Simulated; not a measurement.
An input:

```yaml
crystal:
  lattice:
    - [-2.4185932053, 2.4185932053, 1.3205518901]
    - [2.4185932053, -2.4185932053, 1.3205518901]
    - [2.4185932053, 2.4185932053, -1.3205518901]
  atoms:
    - { symbol: Pd, position: [0.0, 0.0, 0.0], spin: 0.5 }
    - { symbol: Pd, position: [0.75, 0.25, 0.5], spin: -0.5 }
hamiltonian:
  xc: r2scan
  pseudopotentials:
    kind: paw
    paw:
      Pd: "pseudopotentials/Pd.paw"
basis:
  ecutwfc: 500
  fft_grid_basis: typed
kpoints:
  mp_grid: { grid: [13, 13, 9], shift: [0, 0, 0] }
magnetization:
  spin_polarized: true
scf:
  occupations: { method: fermi_dirac, width: 0.05 }
relax:
  max_steps: 60
  f_tol: 0.01
  cell: {}
```

and its output:

```
Warning: crystal.symmetry: narrowed to the stabiliser of the k-point mesh — unitary ops 8 → 2; excluded 6 operations that carry a point of the 13×13×9 mesh (shift [0, 0, 0]) off the mesh (the run samples exactly the mesh kpoints.mp_grid names, as under crystal.symmetry.detect: false, and its converged state has the mesh's symmetry, not the crystal's; ε∞, the Born charges and the force constants of a linear response (`dielectric:` by the response, `phonons.method: dfpt`) are averaged over those of the crystal's operations that the state keeps within a tolerance, where `mesh_tensors`, `unaveraged_element` or `gamma_mean_max_change_ev_ang2` stands beside them; a row that `dielectric.field_direction` solves alone is averaged likewise, with nothing beside; a Γ-centred mesh of equal divisions is mapped onto itself by every operation and keeps the whole group, as does a half-shifted one under kpoints.further_shifts: images)
Engine: dft, x86_64-unknown-linux-gnu
Pseudopotentials: kind: paw
Pseudopotential: Pd, paw, valence charge 18, recommended cutoff 500 eV (meta_gga) 
Functional definition: r2SCAN
  parameter k0 = 0.174
  parameter k1 = 0.065
  parameter a1 = 4.9479
  exchange = r2scan_x(k0 = k0, k1 = k1, a1 = a1)
  correlation = r2scan_c
Crystal: 2 atoms, lattice volume = 30.899 Å³
Basis set: ecut = 500 eV, 789 PW (Γ), exchange–correlation on 108×108×108 points (64 copies of the dense FFT grid, shifted against one another)
Bands: 23, of which v1, the nominal top of the filled ones, is band 18 counted from 1 (17 counted from 0)
Symmetry: 2 space group operations
k-points: 413 of 1521 (time reversal used)
Non-local potential: Pd, projectors of the file, l = 0: 2, l = 1: 2, l = 2: 2, l = 3: 1
PAW form: soft (Blöchl's): semilocal exchange-correlation on the pseudo side does not see the compensation charge
PAW frozen core: Pd, regenerated for the run's functional (the file was generated under x = pbe(κ = 0.804, μ = 0.2195149727645171), c = pbe(β = 0.06672455060314922))
PAW one-centre angular grid: Pd, 590 points (default); XC on 160 Gauss nodes
Initial density: superposition of atomic densities (chi_scale 0.1, normalization cell)
Starting moments: Σ|m| = 1 μB on 2 of 2 sites
Initial wavefunctions: pseudopotential atomic-orbital guess
Functional: x = r2scan, c = r2scan; τ floored in thin density (d = 2e-4 eV/Å³)
SCF iter   1: F=—  HF=-13971.806503 eV  |F-HF|=—  |Δ(HF+E_count)|=         —  Δρ=6.79e-2 (↑6.79e-2 ↓6.79e-2)  dr2=4.82e0  dr2_τ=2.81e-2  dr2_m=1.89e-1  M=0.000 μB ∫|m|=0.266 μB  β_m=0.30  ethr=3.10e-3  ⟨swp⟩=5.0  Hψ=75195  notcnv=0
spin=Collinear: Kerker preconditioning applied to the charge; magnetization (m = ρ↑ − ρ↓) channel mixes plain (no charge-response kernel on spin).
SCF iter   2: F=—  HF=-13970.970905 eV  |F-HF|=—  |Δ(HF+E_count)|=   8.36e-1  Δρ=4.19e-2 (↑4.19e-2 ↓4.19e-2)  dr2=1.64e0  dr2_τ=2.09e-2  dr2_m=1.16e-1  M=0.000 μB ∫|m|=0.207 μB  β_m=0.30  ethr=3.10e-3  ⟨swp⟩=2.9  Hψ=39375  notcnv=0  defer=234  κ⁻¹=1.0e0(r=1)
SCF iter   3: F=—  HF=-13970.662719 eV  |F-HF|=—  |Δ(HF+E_count)|=   3.08e-1  Δρ=1.98e-2 (↑1.98e-2 ↓1.98e-2)  dr2=8.70e-2  dr2_τ=9.42e-3  dr2_m=7.11e-2  M=0.000 μB ∫|m|=0.157 μB  β_m=0.30  ethr=3.10e-3  ⟨swp⟩=2.1  Hψ=30964  notcnv=0  defer=234  κ⁻¹=1.5e-3(r=2)
SCF iter   4: F=—  HF=-13970.730595 eV  |F-HF|=—  |Δ(HF+E_count)|=   6.79e-2  Δρ=1.33e-2 (↑1.33e-2 ↓1.33e-2)  dr2=1.91e-2  dr2_τ=1.15e-3  dr2_m=4.31e-2  M=0.000 μB ∫|m|=0.123 μB  β_m=0.30  ethr=2.42e-4  ⟨swp⟩=2.9  Hψ=41636  notcnv=0  defer=270  κ⁻¹=6.2e-5(r=3)
SCF iter   5: F=—  HF=-13970.737395 eV  |F-HF|=—  |Δ(HF+E_count)|=   6.80e-3  Δρ=9.86e-3 (↑9.86e-3 ↓9.86e-3)  dr2=5.34e-3  dr2_τ=6.05e-4  dr2_m=2.61e-2  M=0.000 μB ∫|m|=0.098 μB  β_m=0.30  ethr=5.32e-5  ⟨swp⟩=2.4  Hψ=35166  notcnv=0  defer=270  κ⁻¹=2.5e-5(r=4)
...
SCF 9 converged in 13 iterations: F = -13971.234018 eV  dr2 = 4.76e-11
relax step   9: F+E_penalty+E_count = -13971.23401847 eV  Δ(F+E_penalty+E_count) = -1.025e-1 eV  max|allowed force component| = 8.605e-3 eV/Å  Δτ_max = 0.0018 Å  P = +2.177 GPa  Ω = 30.102 Å³  energy of the carried Pulay correction = +1.429e-3 eV  (13 SCF iters, dr2 threshold 2.00e-7 eV, accepted)
Crystal: 2 atoms, lattice volume = 30.181 Å³
Basis set: ecut = 500 eV, 765 PW (Γ), exchange–correlation on 108×108×108 points (64 copies of the dense FFT grid, shifted against one another)
iter 1 solved again at ethr=4.12e-5 eV; its pass at ethr=3.10e-3 eV (dr2=1.48e-2 eV) is discarded
SCF iter   1: F=—  HF=-13971.078146 eV  |F-HF|=—  |Δ(HF+E_count)|=         —  Δρ=7.37e-3 (↑7.37e-3 ↓7.37e-3)  dr2=1.40e-2  dr2_τ=4.13e-2  dr2_m=3.57e-4  M=0.000 μB ∫|m|=0.018 μB  β_m=0.30  ethr=4.12e-5  ⟨swp⟩=1.0  Hψ=99650  notcnv=0
spin=Collinear: Kerker preconditioning applied to the charge; magnetization (m = ρ↑ − ρ↓) channel mixes plain (no charge-response kernel on spin).
Step cancelled. What follows is not a result of the run: it is the report of the last solve that finished, which converged after 13 SCF iterations.
Magnetization: 0.0000 μB (18.0000 up, 18.0000 down)
Absolute magnetization: 0.0000 μB (∫|ρ↑−ρ↓|, with the PAW one-centre terms)
Spin contamination: 0.0000 ħ² per cell (⟨S²⟩ above its minimum at these occupations)
Per-site moments (μB) at R_I (Å): [(6.387799534253812e-6, 1.083215528748326), (-6.196536383013801e-6, 1.083215528748326)]
Free energy (F): -13971.234018 eV
Harris-Foulkes:  -13971.234018 eV  (|F-HF|=1.40e-10)
Internal energy: -13971.203948 eV  (E = F + TS)
E sigma→0 (E₀):  -13971.218983 eV
Entropy (-TS):   -0.030070 eV (-15.035 meV/atom)
Fermi energy:    19.077826 eV
--- Per-component energies (eV) ---
  E_band       = -324.484221
  E_kinetic    = 1031.685186
  E_local      = -3583.570236  (includes V_loc(G=0)·N_el)
  E_nonlocal   = 435.841352
  E_hartree    = 1459.220283
  E_xc         = -320.549857
  E_vxc        = -464.819540  (∫ρ·V_xc dr)
  E_paw        = -7544.656284  (= ΣΔE_a)
  E_vpaw       = -696.208850  (= ΣTr[D̂ρ^β])
  E_aug_tail   = 0.000422  (compensation charges beyond the density's cutoff)
  E_vtau       = 34.146745  (kinetic-family band-sum trace: ∫τ·v_τ [+ j·A + Jᵃ·Aᵃ] dr)
  E_ewald      = -5448.270641
  E_core_change = -0.904173  (= ΣΔE_core)
  E_smearing   = -0.030070  (= −TS)
  E_closure    = 0.000000  (closes the sum)
  Σ components = -13971.234018   (vs F -13971.234018, Δ=0.00e0)
--- Forces (eV/Å), atoms counted from 1 ---
  atom   1  Pd     0.00860532    -0.00860532     0.00000000
  atom   2  Pd    -0.00860532     0.00860532    -0.00000000
  max |Σ_I F_I| component: 1.20e-9 eV/Å
--- Stress (GPa, compression-positive) ---
        2.263795      -4.860913      -0.256640
       -4.860913       2.263795      -0.256640
       -0.256640      -0.256640       1.135387
  P = ⅓ Tr σ = 1.8877 GPa (18.877 kbar)
--- Band table (eV; the first three rows and the last of 826) ---
  k-point 0 ↑: bands = ["-67.2810", "-67.2050", "-32.4730", "-32.0604", "-31.9529", "-31.9486", "-31.9438", "-31.9305", "12.1289", "13.8991", "15.6196", "15.6598", "16.2572", "17.0419", "17.2510", "17.3192", "18.0088", "18.0788", "19.2841", "20.9634", "27.4575", "35.0036", "38.7799"]
  k-point 1 ↑: bands = ["-67.2765", "-67.2051", "-32.4561", "-32.0797", "-31.9845", "-31.9583", "-31.9468", "-31.9343", "12.4756", "14.1492", "15.5088", "15.5178", "16.1347", "17.1934", "17.4158", "17.4268", "18.0344", "18.1239", "18.2414", "22.3872", "27.4436", "33.8522", "38.5184"]
  k-point 2 ↑: bands = ["-67.2643", "-67.2061", "-32.4082", "-32.1274", "-32.0340", "-32.0293", "-31.9541", "-31.9337", "13.3976", "14.6986", "15.2521", "15.2828", "15.8426", "16.9170", "17.6841", "17.8568", "17.9022", "18.0917", "18.2194", "24.6952", "27.5068", "30.7953", "36.7966"]
  k-point 412 ↓: bands = ["-67.2254", "-67.2238", "-32.3653", "-32.3589", "-32.0253", "-32.0154", "-31.9800", "-31.9736", "13.8287", "13.8652", "14.8070", "14.8309", "17.7735", "17.8187", "18.7158", "18.8255", "18.9155", "19.2164", "20.2948", "20.9928", "27.3235", "27.7024", "35.7007"]
End of that report.
Error: SIGTERM received: cancelled by the caller after 1 completed SCF iterations
```

The calculation hadn't finished when its time ran out.

The r2SCAN relaxation behind this (2 atoms in its input) was stopped at its time limit after 30 min of wall time on one thread of Intel Xeon Platinum 8259CL (Skylake/Cascade Lake). The command was `dft run input.yaml --threads 1 --pin off --max-ram 3584MiB --backend cpu --events-out ev --progress --plain --runs-dir out`. The host was shared, so the time is rough. The program was a development build.
